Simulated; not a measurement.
This input for scheelite-structured LaNbO4 was spoiled on purpose:

```yaml
crystal:
  lattice:
    - [-2.7161015597, 2.7161015597, 5.8699776573]
    - [2.7161015597, -2.7161015597, 5.8699776573]
    - [2.7161015597, 2.7161015597, -5.8699776573]
  atoms:
    - { symbol: Nb, position: [0.25, 0.75, 0.5] }
    - { symbol: Nb, position: [0.5, 0.5, 0.0] }
    - { symbol: La, position: [0.75, 0.25, 0.5] }
    - { symbol: La, position: [0.0, 0.0, 0.0] }
    - { symbol: O, position: [0.089275829325, 0.99315084805, 0.412423454625] }
    - { symbol: O, position: [0.580727393425, 0.6768523747, 0.587576545375] }
    - { symbol: O, position: [0.74315084805, 0.830727393425, 0.403875018725] }
    - { symbol: O, position: [0.4268523747, 0.339275829325, 0.596124981275] }
    - { symbol: O, position: [0.660724170675, 0.25684915195, 0.087576545375] }
    - { symbol: O, position: [0.169272606575, 0.5731476253, 0.912423454625] }
    - { symbol: O, position: [0.00684915195, 0.419272606575, 0.096124981275] }
    - { symbol: O, position: [0.3231476253, 0.910724170675, 0.903875018725] }
basis:
  ecutwfc: 420
  ecutrho_ratio: 4
kpoints:
  mp_grid: { grid: [6, 6, 6] }
hamiltonian:
  xc: pbe
scf:
  occupations: { method: gaussian, width: 0.05 }
  max_iter: 100
output:
  forces: true
  stress: true
ecutwfc: 60
```

Launched as:
```sh
dft run input.yaml --threads 4 --pin off --max-ram 8192MiB --backend cpu --events-out ev --progress --plain --runs-dir out
```

Task: What is wrong with it?

Result: A key at the top level, as another program takes it; here it belongs under basis. Against the sound input: ecutwfc: 60 (the cap on iterations is only a precaution).

What the program printed:

```
Error: YAML parse error: error: line 32 column 1: unknown field `ecutwfc`, expected one of crystal, accuracy, basis, kpoints, hamiltonian, magnetization, projection, total_charge, correlation, batch, efield, external_charges, scf, relax, neb, saddle, md, ramp, phonons, dielectric, real_time, elastic, magnetic_configurations, gw, evaluate, workflow, output, checkpoint, execution
  --> <input>:32:1
   |
```

The input was refused before any iteration. Cost: 0.02 s on 4 threads of Arm Neoverse V1 (shared host), peak memory 0.022 GiB. The run before the change (PBE, 420 eV, 6×6×6 mesh) gave:

```tsv
run	P (GPa)	gap on the mesh (eV)	cell moment (μB)	largest force component (eV/Å)
sound	0.0	4.16	–	0.000
```

The start was a prototype's sites filled with these elements; the Crystallography Open Database holds the compound in this structure.

Of that run: Kohn–Sham gaps of semilocal functionals lie under measured ones, often by a third or more.
